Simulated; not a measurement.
The calculation used an electronic-structure code, DFT PBE+D3(BJ), scalar-relativistic, plane waves, PAW. All cells share a 420 eV cutoff and Γ-centred k meshes spaced at most about 0.3 Å⁻¹ (about 0.25 or finer for metals, 2π included). No spin polarisation.

Each guess is relaxed in cell and atoms at zero pressure, on a coarse mesh first where it starts far from rest and then on a converged one. The steps can't lower the symmetry of the start, but it can rise. Energies are static (0 K, no zero-point motion).

Two unrelaxed guesses for Sr2PbI4:

A.

```cif
data_structure
_symmetry_space_group_name_H-M 'P-4m2'
_symmetry_Int_Tables_number 115
_cell_length_a 3.7860
_cell_length_b 3.7860
_cell_length_c 15.2272
_cell_angle_alpha 90.000
_cell_angle_beta 90.000
_cell_angle_gamma 90.000
_cell_volume 218.26
loop_
_atom_site_label
_atom_site_type_symbol
_atom_site_symmetry_multiplicity
_atom_site_Wyckoff_symbol
_atom_site_fract_x
_atom_site_fract_y
_atom_site_fract_z
_atom_site_occupancy
Sr1 Sr 2 g 0.50000 0.00000 0.73186 1
Pb1 Pb 1 b 0.50000 0.50000 0.00000 1
I1 I 2 g 0.00000 0.50000 0.61230 1
I2 I 2 g 0.00000 0.50000 0.85141 1
```

B.

```cif
data_structure
_symmetry_space_group_name_H-M 'P4/mmm'
_symmetry_Int_Tables_number 123
_cell_length_a 3.7860
_cell_length_b 3.7860
_cell_length_c 13.1806
_cell_angle_alpha 90.000
_cell_angle_beta 90.000
_cell_angle_gamma 90.000
_cell_volume 188.93
loop_
_atom_site_label
_atom_site_type_symbol
_atom_site_symmetry_multiplicity
_atom_site_Wyckoff_symbol
_atom_site_fract_x
_atom_site_fract_y
_atom_site_fract_z
_atom_site_occupancy
Sr1 Sr 2 g 0.00000 0.00000 0.76786 1
Pb1 Pb 1 a 0.00000 0.00000 0.00000 1
I1 I 2 h 0.50000 0.50000 0.62974 1
I2 I 2 h 0.50000 0.50000 0.90598 1
```

Question: Do they relax into the same structure? If not, which is lower?

Answer: No. A ends lower, by 31 meV/atom. A: P-4m2 at 31.2 Å³/atom → P-4m2 at 37.8 Å³/atom; B: P4/mmm at 27.0 Å³/atom → P4/mmm at 40.3 Å³/atom. Counting I atoms around Pb and Sr (those within 1.25 times the shortest such distance or 1.15 times the sum of covalent radii, 1.27 where that leaves under three; the shortest distance is added where it exceeds 1.18 times the sum of covalent radii), the end of A has Sr 8, Pb 4 from 3.6 Å and the end of B has Sr 8, Pb 8 from 4.1 Å. End of A. Conventional cell: a = 3.978 Å, c = 16.723 Å. Sr has 8 I at 3.37–3.43 Å and 4 Sr at 3.98 Å; Pb is surrounded by 4 I at 3.60 Å and 4 Pb at 3.98 Å; I on its first site is surrounded by 4 Sr at 3.37 Å and 9 I at 3.82–4.17 Å; 1 more site not described. End of B. Conventional cell: a = 3.961 Å, c = 17.987 Å. Around Sr lie 8 I at 3.39–3.42 Å and 4 Sr at 3.96 Å; around Pb lie 4 Pb at 3.96 Å and 8 I at 4.15 Å; I on its first site has 4 Sr at 3.39 Å and 6 I at 3.87–4.12 Å; 1 more site not described.

Ends held by symmetry can be saddle points. These runs have no spin–orbit coupling, which can matter for I and Pb.
